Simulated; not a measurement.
Theory: DFT PBE, scalar-relativistic, plane waves, PAW. Settings: cutoff 420 eV, Γ-centred meshes spaced at most about 0.3 Å⁻¹, and about 0.25 Å⁻¹ or finer for metals (2π included), Gaussian smearing. No spin polarisation.

Each guess is relaxed in cell and atoms at zero pressure, on a coarse mesh first where it starts far from rest and then on a converged one. The steps can't lower the symmetry of the start, but it can rise. Energies are static (0 K, no zero-point motion).

Two unrelaxed guesses for TaSb4Au:

A.

```xyz
6
Lattice="0.0000 4.1340 4.1340 4.1340 0.0000 4.1340 4.1340 4.1340 0.0000" Properties=species:S:1:pos:R:3 pbc="T T T"
Ta    6.2010    6.2010    6.2010
Sb    5.1691    5.1691    3.0989
Sb    3.0989    5.1691    5.1691
Sb    3.0989    3.0989    3.0989
Sb    5.1691    3.0989    5.1691
Au    0.0000    0.0000    0.0000
```

B.

```xyz
6
Lattice="-3.4538 3.4538 2.9744 3.4538 -3.4538 2.9744 3.4538 3.4538 -2.9744" Properties=species:S:1:pos:R:3 pbc="T T T"
Ta    0.0000    0.0000    2.9744
Sb    1.1306    4.5844    1.4872
Sb   -1.1306    2.3233    1.4872
Sb    4.5844   -1.1306    1.4872
Sb    2.3233    1.1306    1.4872
Au    0.0000    0.0000    0.0000
```

**Question.** Which guess leads to the lower structure, and by how much?

**Answer.** B ends lower, by 0.88 eV/atom. A: F-43m at 23.6 Å³/atom → F-43m at 25.5 Å³/atom; B: I422 at 23.7 Å³/atom → I422 at 23.3 Å³/atom. Counting Sb atoms around Au and Ta (those within 1.25 times the shortest such distance or 1.15 times the sum of covalent radii; the shortest distance is added where it is long for a bond), the end of A has Ta 12, Au 12 from 3.5 Å and the end of B has Ta 8, Au 8. The end of A holds Sb–Sb bonds in all directions (shortest 2.99 Å); the end of B holds Sb–Sb pairs (shortest 2.97 Å). End of A. Conventional cell: a = 8.487 Å. Ta has 12 Sb at 3.52 Å and 4 Au at 3.68 Å; around Sb lie 6 Sb at 2.99–3.01 Å, 3 Ta at 3.52 Å and 3 Au at 3.52 Å; around Au lie 12 Sb at 3.52 Å and 4 Ta at 3.68 Å. End of B. Conventional cell: a = 6.807 Å, c = 6.031 Å. Ta has 8 Sb at 2.99 Å and 2 Au at 3.02 Å; around Sb lie 1 Sb at 2.97 Å, 2 Au at 2.99 Å, 2 Ta at 2.99 Å and 10 Sb at 3.54–3.67 Å; Au has 8 Sb at 2.99 Å and 2 Ta at 3.02 Å.

Ends held by symmetry can be saddle points. Even the lowest of the cells shown lies +0.04 eV/atom against the elements. These runs have no spin–orbit coupling, which can matter for Au, Sb and Ta. Some types were kept out of the candidates beforehand, so the set may lack a known form.
